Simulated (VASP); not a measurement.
# Si2HC2 in VASP: notebook

Aim: see how the results for Si2HC2 move with the level of theory and the settings. Levels: r2SCAN, PBEsol. Tasks: single point.

Program: VASP 6.6.1. These are calculated values, not measurements. Logs are shortened: lines on timing, memory, paths and dates and some standing lists are left out, and cuts for length are marked.

**1. The structure**

The cell holds a slab with vacuum, 10 atoms: a = 3.080 Å, b = 3.080 Å, c = 23.790 Å, α = 90.00°, β = 90.00°, γ = 120.00°.

**2. Single point, r2SCAN**

The input, INCAR:

```
SYSTEM = Si2HC2
PREC = Accurate
ENCUT = 450
EDIFF = 1E-7
ISMEAR = 0
SIGMA = 0.05
LREAL = .FALSE.
LASPH = .TRUE.
NELM = 100
ALGO = Normal
ISIF = 2
LWAVE = .FALSE.
LCHARG = .FALSE.
METAGGA = R2SCAN
LMIXTAU = .TRUE.
NBANDS = 28
```

The input, KPOINTS:

```
regular mesh
0
G
  8 8 1
  0 0 0
```

The input, POSCAR:

```
Si2HC2
1.0
    3.0800000000      0.0000000000      0.0000000000
   -1.5400000000      2.6673580000      0.0000000000
    0.0000000000      0.0000000000     23.7900000000
C Si H
4 4 2
Direct
    0.0000000000      0.0000000000      0.3211910000
    0.3333330000      0.6666670000      0.4251480000
    0.6666670000      0.3333330000      0.5313090000
    0.3333330000      0.6666670000      0.6369440000
    0.3333330000      0.6666670000      0.3458510000
    0.6666670000      0.3333330000      0.4517340000
    0.3333330000      0.6666670000      0.5575760000
    1.0000000000      0.0000000000      0.6627630000
    0.0000000000      0.0000000000      0.7346145830
    0.0000000000      0.0000000000      0.2748610000
```

Potentials or basis: VASP PAW PBE potentials, release 64 (C, Si, H).

Command:

```bash
$ cat potpaw_PBE.64/C/POTCAR potpaw_PBE.64/Si/POTCAR potpaw_PBE.64/H/POTCAR > POTCAR
$ mpirun -np 1 vasp_std > vasp.out
```

OUTCAR:

```text
SYSTEM = Si2HC2
   PREC = Accurate
   ENCUT = 450
   EDIFF = 1E-7
   ISMEAR = 0
   LREAL = .FALSE.
   LASPH = .TRUE.
   NELM = 100
   ISIF = 2
   METAGGA = R2SCAN

 ion  position               nearest neighbor table
   1  0.000  0.000  0.321-  10 1.10   5 1.87   5 1.87   5 1.87
   2  0.333  0.667  0.425-   5 1.89   6 1.89   6 1.89   6 1.89
   3  0.667  0.333  0.531-   7 1.88   7 1.88   7 1.88   6 1.89
   4  0.333  0.667  0.637-   8 1.88   8 1.88   8 1.88   7 1.89
   5  0.333  0.667  0.346-   1 1.87   1 1.87   1 1.87   2 1.89   6 3.08   6 3.08   6 3.08
   6  0.667  0.333  0.452-   2 1.89   2 1.89   2 1.89   3 1.89   7 3.08   7 3.08   7 3.08   5 3.08
                             5 3.08   5 3.08
   7  0.333  0.667  0.558-   3 1.88   3 1.88   3 1.88   4 1.89   8 3.07   8 3.07   8 3.07   6 3.08
                             6 3.08   6 3.08
   8  0.000  0.000  0.663-   9 1.71   4 1.88   4 1.88   4 1.88   7 3.07   7 3.07   7 3.07
   9  0.000  0.000  0.735-   8 1.71
  10  0.000  0.000  0.275-   1 1.10

  LATTYP: Found a hexagonal cell.
 ALAT       =     3.0800000000
 C/A-ratio  =     7.7240259740

  Lattice vectors:

 A1 = (   3.0800000000,   0.0000000000,   0.0000000000)
 A2 = (  -1.5400000000,   2.6673580000,   0.0000000000)
 A3 = (   0.0000000000,   0.0000000000,  23.7900000000)

Analysis of symmetry for initial positions (statically):
=====================================================================
 Subroutine PRICEL returns:
 Original cell was already a primitive cell.

 Routine SETGRP: Setting up the symmetry group for a
 hexagonal supercell.

 Subroutine GETGRP returns: Found  6 space group operations
 (whereof  6 operations were pure point group operations)
 out of a pool of 24 trial point group operations.

The static configuration has the point symmetry C_3v.

Analysis of symmetry for dynamics (positions and initial velocities):
=====================================================================
 Subroutine PRICEL returns:
 Original cell was already a primitive cell.

 Routine SETGRP: Setting up the symmetry group for a
 hexagonal supercell.

 Subroutine GETGRP returns: Found  6 space group operations
 (whereof  6 operations were pure point group operations)
 out of a pool of 24 trial point group operations.

The dynamic configuration has the point symmetry C_3v.

 Subroutine INISYM returns: Found  6 space group operations
 (whereof  6 operations are pure point group operations),
 and found     1 'primitive' translations

----------------------------------------------------------------------------------------

                                     Primitive cell

  volume of cell :     195.4459

  direct lattice vectors                    reciprocal lattice vectors
     3.080000000  0.000000000  0.000000000     0.324675325  0.187451403  0.000000000
    -1.540000000  2.667358000  0.000000000     0.000000000  0.374902806  0.000000000
     0.000000000  0.000000000 23.790000000     0.000000000  0.000000000  0.042034468

  length of vectors
     3.080000000  3.079999789 23.790000000     0.374902781  0.374902806  0.042034468

  position of ions in fractional coordinates (direct lattice)
     0.000000000  0.000000000  0.321191000
     0.333333000  0.666667000  0.425148000
     0.666667000  0.333333000  0.531309000
     0.333333000  0.666667000  0.636944000
     0.333333000  0.666667000  0.345851000
     0.666667000  0.333333000  0.451734000
     0.333333000  0.666667000  0.557576000
     0.000000000  0.000000000  0.662763000
     0.000000000  0.000000000  0.734614583
     0.000000000  0.000000000  0.274861000

  ion indices of the primitive-cell ions
   primitive index   ion index
                 1           1
                 2           2
                 3           3
                 4           4
                 5           5
                 6           6
                 7           7
                 8           8
                 9           9
                10          10

----------------------------------------------------------------------------------------

 KPOINTS: regular mesh

Automatic generation of k-mesh.
 Grid dimensions read from file:
 generate k-points for:    8    8    1

 Generating k-lattice:

  Cartesian coordinates                     Fractional coordinates (reciprocal lattice)
     0.040584416  0.023431425  0.000000000     0.125000000 -0.000000000  0.000000000
     0.000000000  0.046862851  0.000000000     0.000000000  0.125000000  0.000000000
     0.000000000  0.000000000  0.042034468     0.000000000  0.000000000  1.000000000

  Length of vectors
     0.046862848  0.046862851  0.042034468

  Shift w.r.t. Gamma in fractional coordinates (k-lattice)
     0.000000000  0.000000000  0.000000000

 Subroutine IBZKPT returns following result:
 ===========================================

 Found     10 irreducible k-points:

 Following reciprocal coordinates:
            Coordinates               Weight
  0.000000  0.000000  0.000000      1.000000
  0.125000  0.000000  0.000000      6.000000
  0.250000  0.000000  0.000000      6.000000
  0.375000  0.000000  0.000000      6.000000
  0.500000  0.000000  0.000000      3.000000
  0.125000  0.125000  0.000000      6.000000
  0.250000  0.125000  0.000000     12.000000
  0.375000  0.125000  0.000000     12.000000
  0.250000  0.250000  0.000000      6.000000
  0.375000  0.250000  0.000000      6.000000
   k-points           NKPTS =     10   k-points in BZ     NKDIM =     10   number of bands    NBANDS=     28
   number of dos      NEDOS =    301   number of ions     NIONS =     10
   total plane-waves  NPLWV =  96768
   dimension x,y,z NGX =    24 NGY =   24 NGZ =  168
   dimension x,y,z NGXF=    48 NGYF=   48 NGZF=  336
   ions per type =               4   4   2
   NGX,Y,Z   is equivalent  to a cutoff of  12.95, 12.95, 11.74 a.u.
   NGXF,Y,Z  is equivalent  to a cutoff of  25.91, 25.91, 23.48 a.u.
 SYSTEM =  Si2HC2
   PREC   = accura    normal or accurate (medium, high low for compatibility)
   ISTART =      0    job   : 0-new  1-cont  2-samecut
   ICHARG =      2    charge: 1-file 2-atom 10-const
   ISPIN  =      1    spin polarized calculation?
   LNONCOLLINEAR =      F non collinear calculations
   LSORBIT =      F    spin-orbit coupling
   LASPH  =      T    aspherical Exc in radial PAW
   ENCUT  =  450.0 eV  33.07 Ry    5.75 a.u.   5.33  5.33 41.15*2*pi/ulx,y,z
   NELM   =    100;   NELMIN=  2; NELMDL= -5     # of ELM steps
   EDIFF  = 0.1E-06   stopping-criterion for ELM
   LREAL  =      F    real-space projection
   EDIFFG = 0.1E-05   stopping-criterion for IOM
   NSW    =      0    number of steps for IOM
   IBRION =     -1    ionic relax: 0-MD 1-quasi-New 2-CG
   NFREE  =      0    steps in history (QN), initial steepest desc. (CG)
   ISIF   =      2    stress and relaxation
   ISYM   =      2    0-nonsym 1-usesym 2-fastsym
   POTIM  = 0.5000    time-step for ionic-motion
   TEBEG  =    0.0;   TEEND  =   0.0 temperature during run
   PSTRESS=    0.0 pullay stress
   NELECT =      34.0000    total number of electrons
   NUPDOWN=      -1.0000    fix difference up-down
   EMIN   =  10.00;   EMAX   =-10.00  energy-range for DOS
   EFERMI =   0.00;   METHOD = LEGACY
   ISMEAR =     0;   SIGMA  =   0.05  broadening in eV -4-tet -1-fermi 0-gaus
   EFERMI_NEDOS =   21; number of points for ismear=-14 and -15
   IALGO  =     38    algorithm
   IMIX   =      4    mixing-type and parameters
     AMIX     =   0.40;   BMIX     =  1.00
     AMIX_MAG =   1.60;   BMIX_MAG =  1.00
  volume/ion in A,a.u.               =      19.54       131.89
  Fermi-wavevector in a.u.,A,eV,Ry     =   0.913887  1.726995 11.363433  0.835189
  Thomas-Fermi vector in A             =   2.038450
   LORBIT       =      0    0 simple, 1 ext, 2 COOP (PROOUT), +10 PAW based schemes
   METAGGA = R2SCAN    functional components
   LHFCALC =     F    Hartree Fock is set to
   AEXX    =    0.0000 exact exchange contribution
   IVDW    =     0    specifies the selected vdW correction
   LEPSILON=     F    determine dielectric tensor
   LRPA    =     F    only Hartree local field effects (RPA)
 non-spin polarized calculation
 Gauss-broadening in eV      SIGMA  =   0.05
  energy-cutoff  :      450.00
  volume of cell :      195.45
 maximum number of plane-waves:      4283
 NGX is ok and might be reduce to    24
   NGX = 11   NGY = 11   NGZ = 83

 number of electron      34.0000000 magnetization

 Free energy of the ion-electron system (eV)
  ---------------------------------------------------
  ext. energy  EPLUGINS =         0.00000000
  ---------------------------------------------------
  free energy    TOTEN  =       -83.95295977 eV

  energy without entropy =      -83.95295977  energy(sigma->0) =      -83.95295977

 E-fermi :   0.6278     XC(G=0):  -5.9626

 val. band max:        0.3515406198   @ k =   0.0000   0.0000   0.0000
 cond. band min:       3.3125206053   @ k =   0.5000   0.0000   0.0000
 fundamental gap:      2.9609799855
 Fermi energy:         0.6278423363

 k-point     1 :       0.0000    0.0000    0.0000
  band No.  band energies     occupation
      1     -15.5956      2.00000
      2     -14.9440      2.00000
      3     -13.9378      2.00000
      4     -12.7840      2.00000
      5      -8.0259      2.00000
      6      -6.5492      2.00000
[... 20 lines left out ...]
     27       8.0041      0.00000
     28       8.5956      0.00000

 k-point     2 :       0.1250    0.0000    0.0000
  band No.  band energies     occupation
      1     -15.3180      2.00000
      2     -14.6735      2.00000
      3     -13.6816      2.00000
      4     -12.5433      2.00000
      5      -7.7931      2.00000
      6      -6.3666      2.00000
[... 240 lines left out ...]
 k-point    10 :       0.3750    0.2500    0.0000
  band No.  band energies     occupation
      1     -11.5816      2.00000
      2     -11.4071      2.00000
      3     -11.0751      2.00000
      4     -10.8884      2.00000
      5      -7.3787      2.00000
      6      -7.3134      2.00000
[... 20 lines left out ...]
     27       9.7555      0.00000
     28      10.0651      0.00000

------------------------ aborting loop because EDIFF is reached ----------------------------------------

  FORCE on cell =-STRESS in cart. coord.  units (eV):
  Direction    XX          YY          ZZ          XY          YZ          ZX
  --------------------------------------------------------------------------------------
  -------------------------------------------------------------------------------------
  Total        0.1856088      0.1856088     -4.2386460      0.0000000      0.0000000      0.0000000
  in kB        1.5215377      1.5215374    -34.7465160      0.0000000      0.0000000      0.0000000
  external PRESSURE =     -10.5678137 kB  Pullay stress =       0.0000000 kB

 VOLUME and BASIS-vectors are now :
 -----------------------------------------------------------------------------
  energy-cutoff  :      450.00
  volume of cell :      195.45
      direct lattice vectors                 reciprocal lattice vectors
     3.080000000  0.000000000  0.000000000     0.324675325  0.187451403  0.000000000
    -1.540000000  2.667358000  0.000000000     0.000000000  0.374902806  0.000000000
     0.000000000  0.000000000 23.790000000     0.000000000  0.000000000  0.042034468

 POSITION                                       TOTAL-FORCE (eV/Angst)
 -----------------------------------------------------------------------------------
      0.00000      0.00000      7.64113         0.000000     -0.000000      0.011590
     -0.00000      1.77824     10.11427        -0.000000      0.000000      0.022837
      1.54000      0.88912     12.63984        -0.000000      0.000000      0.016500
     -0.00000      1.77824     15.15290        -0.000000      0.000000      0.108869
     -0.00000      1.77824      8.22780         0.000000     -0.000000     -0.022863
      1.54000      0.88912     10.74675        -0.000000     -0.000000     -0.019743
     -0.00000      1.77824     13.26473         0.000000     -0.000000     -0.033615
      0.00000      0.00000     15.76713         0.000000     -0.000000      2.315875
      0.00000      0.00000     17.47648         0.000000     -0.000000     -2.397828
      0.00000      0.00000      6.53894         0.000000     -0.000000     -0.001621
 -----------------------------------------------------------------------------------
    total drift:                                0.000474     -0.000273      0.001671

  FREE ENERGIE OF THE ION-ELECTRON SYSTEM (eV)
  ---------------------------------------------------
  free  energy   TOTEN  =       -83.9529597734 eV

  energy  without entropy=      -83.9529597734  energy(sigma->0) =      -83.95295977
```

Wall time 5.6 min (1 thread of Intel Xeon 6975P-C (Granite Rapids), shared host); peak memory 0.35 GiB.

Results:

```yaml
Free_energy: -83.9530 eV
Largest_force: 2.398 eV/Å
Band_gap_on_the_k_mesh: 2.96 eV, indirect (least direct gap 4.25 eV)
```

Forces in eV/Å, atoms in the order of the input:
```
C    0.000  0.000  0.012
C    0.000  0.000  0.023
C    0.000  0.000  0.017
C    0.000  0.000  0.109
Si   0.000  0.000 -0.023
Si   0.000  0.000 -0.020
Si   0.000  0.000 -0.034
Si   0.000  0.000  2.316
H    0.000  0.000 -2.398
H    0.000  0.000 -0.002
```

Levels at points of the mesh, in eV from the valence-band top:
```tsv
k point	band 15	band 16	band 17	band 18	band 19	band 20
(0.00, 0.00, 0.00)	-0.34	0.00	0.00	4.41	5.57	5.84
(0.50, 0.00, 0.00)	-1.91	-1.53	-1.29	2.96	3.07	4.85
```

Caveat: the cutoff is under 1.25 times the usual one of these potentials, so pressure, stress and relaxed cells hold a basis-set (Pulay) error; the PAW data sets were made with another functional, which shifts forces and pressure a little.

**3. Single point, PBEsol**

The input, INCAR:

```
PREC     = Accurate       # precision mode
ENCUT    = 450            # plane-wave cutoff, eV
EDIFF    = 1E-7           # SCF threshold, eV
ISMEAR   = 0              # smearing method
SIGMA    = 0.05           # smearing width, eV
LREAL    = False          # projectors in reciprocal space
LASPH    = True           # aspherical terms in the spheres
NELM     = 100            # most SCF steps
ALGO     = Normal         # electronic algorithm
ISIF     = 2              # what is computed and relaxed
LWAVE    = False          # write WAVECAR
LCHARG   = False          # write CHGCAR
GGA      = PS             # functional
NBANDS   = 28             # bands
```

The input, KPOINTS:

```
regular mesh
0
Gamma
  8 8 1
```

The input, POSCAR:

```
Si2HC2
1.0
    3.0800000000      0.0000000000      0.0000000000
   -1.5400000000      2.6673580000      0.0000000000
    0.0000000000      0.0000000000     23.7900000000
C Si H
4 4 2
Direct
    1.0000000000      1.0000000000      0.3207920000
    0.3333330000      0.6666670000      0.4250820000
    0.6666670000      0.3333330000      0.5313270000
    0.3333330000      0.6666670000      0.6370710000
    0.3333330000      0.6666670000      0.3457160000
    0.6666670000      0.3333330000      0.4517000000
    0.3333330000      0.6666670000      0.5576380000
    0.0000000000      0.0000000000      0.6629990000
    0.0000000000      0.0000000000      0.7204251744
    0.0000000000      0.0000000000      0.2741110000
```

Potentials or basis: VASP PAW PBE potentials, release 64 (C, Si, H).

Command:

```bash
$ cat potpaw_PBE.64/C/POTCAR potpaw_PBE.64/Si/POTCAR potpaw_PBE.64/H/POTCAR > POTCAR
$ mpirun -np 1 vasp_std > vasp.out
```

Run time: 2 min. Hardware: 1 thread of Intel Xeon Platinum 8259CL at 2.50GHz (Skylake/Cascade Lake), shared host; peak memory 0.3 GiB.

It converged, with:

| Item | Value |
| --- | --- |
| Free energy | -70.0144 eV |
| Largest force | 3.090 eV/Å |
| Band gap on the k mesh | 2.40 eV, indirect (least direct gap 3.59 eV) |

Forces in eV/Å, atoms in the order of the input:
```
C    0.000  0.000 -0.012
C    0.000  0.000 -0.017
C    0.000  0.000 -0.012
C    0.000  0.000 -0.069
Si   0.000  0.000  0.018
Si   0.000  0.000  0.014
Si   0.000  0.000  0.027
Si   0.000  0.000 -3.041
H    0.000  0.000  3.090
H    0.000  0.000  0.003
```

Levels at points of the mesh, in eV from the valence-band top:
```csv
k point,band 14,band 15,band 16,band 17,band 18,band 19,band 20,band 21
"(0.00, 0.00, 0.00)",-0.32,-0.32,0.00,0.00,3.59,4.75,5.20,5.37
"(0.50, 0.00, 0.00)",-2.45,-1.88,-1.83,-1.24,2.40,2.53,4.19,4.89
```

Caveat: the cutoff is under 1.25 times the usual one of these potentials, so pressure, stress and relaxed cells hold a basis-set (Pulay) error; the PAW data sets were made with another functional, which shifts forces and pressure a little.
